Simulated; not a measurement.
Recipe of this trial structure of GeSe₂: ordered vacancies on the cation sites of rock salt (P4/mmm, No. 123) (occupants of the shared sites, in ratio, Ge: 1, vacant: 1). The dimensions are guesses.

```cif
data_structure
_symmetry_space_group_name_H-M 'P4/mmm'
_symmetry_Int_Tables_number 123
_cell_length_a 3.5341
_cell_length_b 3.5341
_cell_length_c 4.9980
_cell_angle_alpha 90.000
_cell_angle_beta 90.000
_cell_angle_gamma 90.000
_cell_volume 62.43
loop_
_atom_site_label
_atom_site_type_symbol
_atom_site_symmetry_multiplicity
_atom_site_Wyckoff_symbol
_atom_site_fract_x
_atom_site_fract_y
_atom_site_fract_z
_atom_site_occupancy
Ge1 Ge 1 a 0.00000 0.00000 0.00000 1
Se1 Se 1 b 0.00000 0.00000 0.50000 1
Se2 Se 1 c 0.50000 0.50000 0.00000 1
```

The calculation used DFT PBE, scalar-relativistic, plane waves, PAW. Cutoff 420 eV, Gaussian smearing, Γ-centred meshes. Cell and atoms relax first on a coarse mesh and then on a finer one. In between, the cell is made exact in the group found at 0.06 Å. In metals the finer mesh still leaves noise of several meV/atom or more. The steps can't lower the symmetry of their start. No spin polarisation.

A guess keeps its type if space group and coordination stay and the shape of the cell changes little (axis ratios within about 15 %, angles within 6°); the volume may change.

Task: Will the relaxed cell still be of the starting type?

Result: It keeps its type. The symmetry stays P4/mmm (No. 123). The volume per atom grows by 16.8 %, from 20.8 to 24.3 Å³. The shortest distance goes from 2.50 Å (Ge–Se) to 2.59 Å (Ge–Se). The ratio c/a of the conventional cell changes by a factor of 0.98. Counting neighbours within 15 % of an atom's shortest distance, the start has Ge 6, Se 2/4 and the end Ge 6, Se 2/4.

The last run used a 12×12×10 mesh (in the run's order of axes) for its 3-atom cell and Gaussian smearing of 0.10 eV. A structure relaxed within its symmetry needn't be a true minimum. Another cell of GeSe2 relaxed alike, in P-4m2, lies 0.46 eV/atom lower, so this cell isn't the stable form at this level.

In counts of neighbours, a slash parts the counts of unlike sites.

Wall time of the runs with 3 atoms in the input, where recorded: PBE single point, 1.3 s; PBE cell relaxation (3 runs), 8.9 s to 2.5 min each. They ran on one thread of Intel Xeon 6975P-C (Granite Rapids). Launch command: `dft run input.yaml --threads 1 --pin off --max-ram 2048MiB --backend cpu --events-out ev --progress --plain --runs-dir out`. Each time covers all that its run computed. The hosts were shared, and the program was a development build.
